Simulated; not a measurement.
CrN:

```xyz
2
Lattice="2.6065 0.0000 0.0000 0.0000 2.6065 0.0000 0.0000 0.0000 2.6065" Properties=species:S:1:pos:R:3 pbc="T T T"
Cr    0.0000    0.0000    0.0000
N     1.3032    1.3032    1.3032
```

The cell comes from a database or a generator and needn't be the stable form of this composition.

* Program: an electronic-structure code
* Task: relaxation of cell and atoms
* Functional: HSEsol
* Potentials or basis: built-in PAW
* Cutoff: 420 eV (not typed: the program's choice for these potentials)
* k mesh: 5 × 5 × 5
* Occupations: fermi-dirac, width 0.05 eV
* Spin: collinear spin, ferromagnetic start
* Starting moments: [3.0, 0.0] μB

At the start: volume 8.85 Å³/atom.

Problem. Where does the relaxation end?

Solution. It ends after 7 steps and the volume is 7.42 Å³/atom (-16.2 %); space group Pm-3m (No. 221, to 0.05 Å); moment 0.89 μB per cell.

Step by step:
```tsv
step	energy change (eV)	largest force (eV/Å)	volume (Å³)
1	0.0000	0.0000	17.71
2	-0.4386	0.0000	15.67
3	-0.4838	0.0000	14.52
4	-0.4915	0.0000	14.85
5	-0.4859	0.0000	14.85
6	-0.4860	0.0000	14.83
7	-0.4860	0.0000	14.83
```

Final structure:
```
Cr N
1.0
     2.45712    0.00000    0.00000
     0.00000    2.45712    0.00000
     0.00000    0.00000    2.45712
Cr N
1 1
Direct
  0.00000 0.00000 0.00000
  0.50000 0.50000 0.50000
```

Caveat: the k mesh is coarse (spacing up to 0.48 Å⁻¹), so the values aren't converged, least of all with exact exchange; the magnetic or orbital state may not be the lowest; the volume moved by over 15 %; the plane-wave basis is chosen anew once the cell has moved, so the energies of steps on either side of that aren't comparable; the pressure holds a Pulay correction of +0.6 GPa for the finite cutoff; a cell with one magnetic atom can't hold antiferromagnetic order, which such compounds often take; the PAW data sets come from PBE, with cores solved anew for the run's functional, which leaves a small shift of forces and pressure.

Run time: the HSEsol cell relaxation behind this (2 atoms in its input) took 62 s on one NVIDIA H100 GPU, with 2 threads of AMD EPYC 7R13 (Zen 3). The host was shared, so the time is rough. The program was a development build.
